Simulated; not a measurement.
## Equilibrium volume of SnO by functional

```
Sn O
1.0
     0.00000    2.73759    2.73759
     2.73759    0.00000    2.73759
     2.73759    2.73759    0.00000
Sn O
1 1
Direct
  0.00000 0.00000 0.00000
  0.25000 0.25000 0.25000
```

The cell was built from the zincblende type and relaxed in the same program, and has space group F-43m; it needn't be a known or the stable phase.

No spin–orbit coupling, which matters for the heavy atoms here.

All-electron LAPW, scalar-relativistic.

Numerical set-up: a Γ-centred 12×12×12 k mesh, Fermi–Dirac smearing of 0.08 eV, basis error target 1 meV/atom, no spin polarisation.

With PBE, a Birch–Murnaghan fit over five volumes gives V0 = 20.53 Å³/atom, B0 = 59.8 GPa and B0′ = 3.86. At the listed cell (20.52 Å³/atom) the functionals give these pressures:

| functional | P (GPa) |
| --- | --- |
| PBE | 0.03 |
| LDA | -5.31 |
| PBEsol | -3.34 |
| r²SCAN | -2.33 |

(1) Taking the stiffness at this cell, B = B0 + B0′P = 59.9 GPa, to hold for all functionals, estimate each one's zero-pressure volume for this shape.

(2) A second LDA run at V/V(cell) = 1.04 gives -7.18 GPa. Use both LDA points to improve its estimate.

## Answers

(1) Murnaghan's form from the cell, V0 = V (1 − B0′P/B)^(−1/B0′), gives LDA 19.01, PBEsol 19.51, r²SCAN 19.79 Å³/atom, against 20.53 for PBE; in length, LDA -2.5 %, PBEsol -1.7 %, r²SCAN -1.2 % from PBE. Each functional's own stiffness differs, by 20 to 30 % at times, and the shifts of volume are uncertain by as much.

(2) The mean modulus over that step is −ΔP/Δln V = 48 GPa. A Murnaghan curve with the same B0′ through both points has B0 = 72 GPa and V0 = 18.81 Å³/atom, which replaces the first estimate of 19.01.

Timing: 9 timed runs behind this (inputs of 2 atoms) took 14 to 34 s of wall time each (median 27 s), on one thread of AMD EPYC 9B14 (Zen 4) or Arm Neoverse V1. Launch command: `dft run input.yaml --threads 1 --pin off --max-ram 2048MiB --backend cpu --events-out ev --progress --plain --runs-dir out`. The hosts were shared, and the program was a development build.
